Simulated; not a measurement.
Computed with DFT PBE, scalar-relativistic, plane waves, PAW. Settings: cutoff 420 eV, Γ-centred meshes spaced at most about 0.3 Å⁻¹, and about 0.25 Å⁻¹ or finer for metals (2π included), Gaussian smearing. No spin polarisation.

All energies are static (0 K, no zero-point motion).

Two forms of Si₃N₂ were relaxed alike.

A.

```
CELL_PARAMETERS angstrom
-1.36336 1.36336 7.01247
1.36336 -1.36336 7.01247
1.36336 1.36336 -7.01247
ATOMIC_POSITIONS crystal
Si 0.50000 0.50000 0.00000
Si 0.32960 0.32960 0.00000
Si 0.67040 0.67040 0.00000
N 0.19062 0.19062 0.00000
N 0.80938 0.80938 0.00000
```

B.

```
CELL_PARAMETERS angstrom
1.41454 0.81668 8.60549
-1.41454 0.81668 8.60549
0.00000 -1.63337 8.60549
ATOMIC_POSITIONS crystal
Si 0.00000 0.00000 0.00000
Si 0.20929 0.20929 0.20929
Si 0.79071 0.79071 0.79071
N 0.42908 0.42908 0.42908
N 0.57092 0.57092 0.57092
```

**Question.** Which is lower in energy, and by how much?

**Answer.** A is lower, by 78 meV/atom. A has space group I4/mmm (No. 139), 10.4 Å³/atom and no gap on its mesh; B has space group R-3m (No. 166), 11.9 Å³/atom and no gap. Counting N atoms around Si (those within 1.25 times the shortest such distance or 1.15 times the sum of covalent radii; the shortest distance is added where it is long for a bond; a slash parts the counts of unlike sites), A has Si 5/8 from 3.3 Å and B has Si 3/6 from 3.0 Å. A holds Si–Si units of three or more atoms (shortest 2.39 Å); in B the shortest Si–Si distance is 2.74 Å, near bonding range too. In A, Si on a site of symmetry 4/mmm has 2 Si at 2.39 Å and 4 Si at 2.73 Å; Si on a site of symmetry 4mm is surrounded by 5 N at 1.95 Å and 1 Si at 2.39 Å; N is surrounded by 5 Si at 1.95 Å. In B, around Si on a site of symmetry -3m lie 6 Si at 2.83 Å and 6 N at 2.96 Å; Si on a site of symmetry 3m is surrounded by 3 N at 1.79 Å; N is surrounded by 3 Si at 1.79 Å, 6 N at 2.83 Å and 3 Si at 2.96 Å. Origin: A, invented, then shaken at random and relaxed again; B, invented. The lowest form computed isn't among them: it has space group P-3m1 (No. 164), 13.4 Å³/atom and lies 101 meV/atom below the best shown.

Weakly bound directions are ill-defined at this level, which has no dispersion term (R-3m), and this can change margins and order among such cells. Cells relaxed within their symmetry can be saddle points. Some types were kept out of the candidates beforehand, so the set may lack a known form.
